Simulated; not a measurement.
Level of theory: DFT PBE, scalar-relativistic, plane waves, PAW. Settings: cutoff 420 eV, Γ-centred meshes spaced at most about 0.3 Å⁻¹, and about 0.25 Å⁻¹ or finer for metals (2π included), Gaussian smearing. No spin polarisation.

Each guess is relaxed in cell and atoms at zero pressure, on a coarse mesh first where it starts far from rest and then on a converged one. The steps can't lower the symmetry of the start, but it can rise. Energies are static (0 K, no zero-point motion).

Two unrelaxed guesses for ScAl3F:

Guess 1.

```
Sc Al F
1.0
     3.97251    0.00000    0.00000
     0.00000    3.97251    0.00000
     0.00000    0.00000    3.99058
Sc Al F
1 3 1
Direct
  0.50000 0.50000 0.48200
  0.50000 0.50000 0.01600
  0.50000 0.00000 0.51500
  0.00000 0.50000 0.51500
  0.00000 0.00000 0.00000
```

Guess 2.

```
Sc Al F
1.0
     4.06257    0.00000    0.00000
    -2.03128    3.51829    0.00000
     0.00000    0.00000    6.38631
Sc Al F
1 3 1
Direct
  0.00000 0.00000 0.50000
  0.00000 0.00000 0.85094
  0.00000 0.00000 0.14906
  0.33333 0.66667 0.50000
  0.66667 0.33333 0.50000
```

**Question.** Do they relax into the same structure? If not, which is lower?

**Answer.** No. Guess 1 ends lower, by 0.62 eV/atom. Guess 1: P4mm at 12.6 Å³/atom → P4mm at 24.6 Å³/atom; Guess 2: P-6m2 at 18.3 Å³/atom → P-6m2 at 30.4 Å³/atom. The shortest distance is 2.27 Å (Al–F) in the end of guess 1 and 2.62 Å (Al–Al) in the end of guess 2. End of guess 1. Conventional cell: a = 4.526 Å, c = 6.016 Å. Sc has 5 Al at 2.87–2.91 Å, 1 Al at 3.15 Å and 4 F at 3.75 Å; Al on a site of symmetry 4mm is surrounded by 4 Al at 2.62 Å, 1 Sc at 2.87 Å, 1 Sc at 3.15 Å and 4 F at 3.42 Å; F has 4 Al at 2.27 Å, 4 Al at 3.42 Å and 4 Sc at 3.75 Å; 1 more site not described. End of guess 2. Conventional cell: a = 4.620 Å, c = 8.228 Å. Around Sc lie 3 F at 2.67 Å and 5 Al at 2.67–2.80 Å; around Al on a site of symmetry 3m lie 1 Al at 2.62 Å and 1 Sc at 2.80 Å; F has 3 Al at 2.67 Å and 3 Sc at 2.67 Å; 1 more site not described.

Ends held by symmetry can be saddle points. Neither end is the lowest form computed: that has the antiperovskite type, space group Pm-3m (No. 221) and lies 297 meV/atom below the better end. A magnetic state wasn't ruled out in cells without spin, among them P4mm, P-6m2.

Some types were kept out of the candidates beforehand, so the set may lack a known form.
